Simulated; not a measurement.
Level of theory: DFT PBE, scalar-relativistic, plane waves, PAW. Settings: cutoff 420 eV, Γ-centred meshes spaced at most about 0.3 Å⁻¹, and about 0.25 Å⁻¹ or finer for metals (2π included), Gaussian smearing. No spin polarisation.

Formation energies are uncorrected and refer to the elements' standard structures at the same level (O₂ as a molecule).

These are static total energies at zero pressure. Larger cells and other orderings weren't all tried, so the list isn't exhaustive.

A search for BaZr2O3 gave 4 distinct relaxed structures. Coordination counts O atoms around Ba and Zr (those within 1.25 times the shortest such distance or 1.15 times the sum of covalent radii; a plus sign parts nearer from farther groups; a slash parts the counts of unlike sites). Cells relaxed within their symmetry can be saddle points.

Problem. Which structure of BaZr2O3 came out lowest?

Solution. The one with space group Cmcm (No. 63), reached from: a relaxed cell, shaken at random and relaxed again. It has a = 4.296 Å, b = 12.451 Å, c = 8.015 Å, 17.9 Å³/atom, no gap on the mesh. Around Ba lie 8 O at 2.88–2.95 Å, 8 Zr at 3.56–3.68 Å, 2 Ba at 4.05 Å and 2 Zr at 4.21 Å; around Zr lie 4 O at 2.09–2.18 Å, 3 Zr at 3.12–3.21 Å, 4 Ba at 3.56–3.68 Å, 2 O at 3.99 Å, 1 O at 4.15 Å, 3 Zr at 4.19–4.30 Å, 1 Ba at 4.21 Å and 1 O at 4.38 Å; O on a site of symmetry m has 3 Zr at 2.15–2.18 Å and 2 Ba at 2.88–2.95 Å; O on a site of symmetry 2/m is surrounded by 2 Zr at 2.09 Å and 4 Ba at 2.95 Å. Its energy over the elements is −2.49 eV/atom. Whether it is stable depends on the other phases of the system, which aren't compared here. An observed structure of this formula, if there is one, may be missing.

```
CELL_PARAMETERS angstrom
2.14824 -6.22533 0.00000
2.14824 6.22533 0.00000
0.00000 0.00000 8.01523
ATOMIC_POSITIONS crystal
Ba 0.47744 0.52256 0.75000
Ba 0.52256 0.47744 0.25000
Zr 0.16497 0.83503 0.54991
Zr 0.16497 0.83503 0.95009
Zr 0.83503 0.16497 0.45009
Zr 0.83503 0.16497 0.04991
O 0.66760 0.33241 0.53070
O 0.66760 0.33241 0.96930
O 0.33241 0.66760 0.46930
O 0.33241 0.66760 0.03070
O 0.00000 0.00000 0.50000
O 0.00000 0.00000 0.00000
```

Problem. How much higher is the I4mm structure with 17.8 Å³/atom and coordination Ba 8, Zr 4/1+4 (reached from: a cell proposed by chemical analogy)?

Solution. 78 meV/atom. It has no gap on its mesh.

Problem. How much higher is the Cmmm structure with 17.3 Å³/atom and coordination Ba 8, Zr 4 (reached from: SrCu2O3 type (Cmmm))?

Solution. 25 meV/atom. It has no gap on its mesh.

Some structure types and database cells were kept out of the candidates from the start, so a known form may be missing.
